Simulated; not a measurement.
PbS in the rocksalt structure, relaxed with r2SCAN, was run under altered settings. All numbers are computed, without spin polarisation but where a row says otherwise.

```xyz
2
Lattice="0.0000 2.9872 2.9872 2.9872 0.0000 2.9872 2.9872 2.9872 0.0000" Properties=species:S:1:pos:R:3 pbc="T T T"
Pb    0.0000    0.0000    0.0000
S     2.9872    2.9872    2.9872
```

The base run's other keys:
```yaml
kpoints:
  mp_grid: { grid: [6, 6, 6] }
hamiltonian:
  xc: pbesol
scf:
  occupations: { method: fixed }
  n_extra_bands: 4
```

It takes 7 iterations with 1037 plane waves at 420 eV and 16 k points, and leaves a mean stress of -2.04 GPa. The gap over this mesh is 0.328 eV. It ran on 4 threads of Arm Neoverse V1 (shared host).

Outcomes, with energy and stress as changes against the base:
```csv
setting,outcome,ΔF (meV/atom),Δ mean stress (GPa),gap on the mesh (eV),iterations,wall time
scf.mixing.beta: 1.0,converged,0.0,0.00,0.328,6,0.46 s
"kpoints.mp_grid.grid: [0, 4, 4]",refused,–,–,–,–,0.12 s
basis.ecutwfc: 300,"converged, warned",+27,+0.04,0.333,6,0.39 s
scf.occupations: cold 0.2,"converged, warned",+0.2,-0.02,0.329,6,0.47 s
scf.occupations: cold 0.05,converged,0.0,0.00,0.328,7,0.5 s
scf.occupations: fermi_dirac 0.2,converged,-3.5,-0.11,0.333,6,0.47 s
"kpoints.mp_grid.grid: [5, 5, 5]",converged,-5.7,-0.17,1.262,7,0.43 s
hamiltonian.dispersion: d3bj,converged,-322,-1.99,0.328,7,0.48 s
scf.mixing.preconditioner: kerker,converged,0.0,0.00,0.328,7,0.48 s
scf.mixing.ndim: 1,converged,0.0,0.00,0.328,16,0.59 s
scf.mixing.beta: 0.05,converged,0.0,0.00,0.328,7,0.47 s
hamiltonian.xc: hse6,refused,–,–,–,–,0.01 s
hamiltonian.xc: scan,refused,–,–,–,–,0.01 s
```
A dash marks a value that wasn't obtained or can't be compared. Stress is positive in compression. The base took 0.57 s.

- kpoints.mp_grid.grid: [0, 4, 4]. The input is refused before any iteration. Error: invalid value for `kpoints.mp_grid.grid`: each dimension must be in 1..=255
- basis.ecutwfc: 300. 609 plane waves in place of 1037. The free energy moves by +27 meV an atom, the mean stress by +0.04 GPa and the gap on the mesh by +0.005 eV (to 0.333). The basis is too small: these are errors of the cutoff. Warned: cutoff below recommended.
- scf.occupations: cold 0.2. Energy, stress and gap stay within 1 meV an atom, 0.1 GPa and 0.005 eV of the base. The term −TS is -0.1 meV an atom. Warned: smearing energy in gap.
- scf.occupations: fermi_dirac 0.2. The free energy moves by -3.5 meV an atom, the mean stress by -0.11 GPa and the gap on the mesh by +0.004 eV (to 0.333). The term −TS is -9.2 meV an atom. A width of 0.2 eV moves electrons across a gap of 0.33 eV: this is no longer the ground state.
- kpoints.mp_grid.grid: [5, 5, 5]. The free energy moves by -5.7 meV an atom, the mean stress by -0.17 GPa and the gap on the mesh by +0.933 eV (to 1.262). The gap changes mostly because other points are sampled; a mesh that misses a band edge overestimates it. The mesh is too coarse.
- hamiltonian.dispersion: d3bj. The free energy moves by -322 meV an atom, the mean stress by -1.99 GPa and the gap on the mesh by 0.000 eV (to 0.328). A pairwise correction adds to energy, forces and stress and leaves the bands alone.
- hamiltonian.xc: hse6. It is rejected at once. Error: YAML parse error: line 12 column 7: hamiltonian.xc: unknown variant `hse6`, expected one of […]
- hamiltonian.xc: scan. The input is refused before any iteration. Error: YAML parse error: line 12 column 7: hamiltonian.xc: unknown variant `scan`, expected one of […]

Within 1 meV an atom, 0.1 GPa and 0.005 eV of the base stay: scf.mixing.beta: 1.0; scf.occupations: cold 0.2; scf.occupations: cold 0.05; scf.mixing.preconditioner: kerker; scf.mixing.ndim: 1; scf.mixing.beta: 0.05.

Spin-orbit coupling is left out; in compounds of Pb, Bi, Tl or Hg it can lower a gap by up to about 1 eV, split its edges or invert the bands.
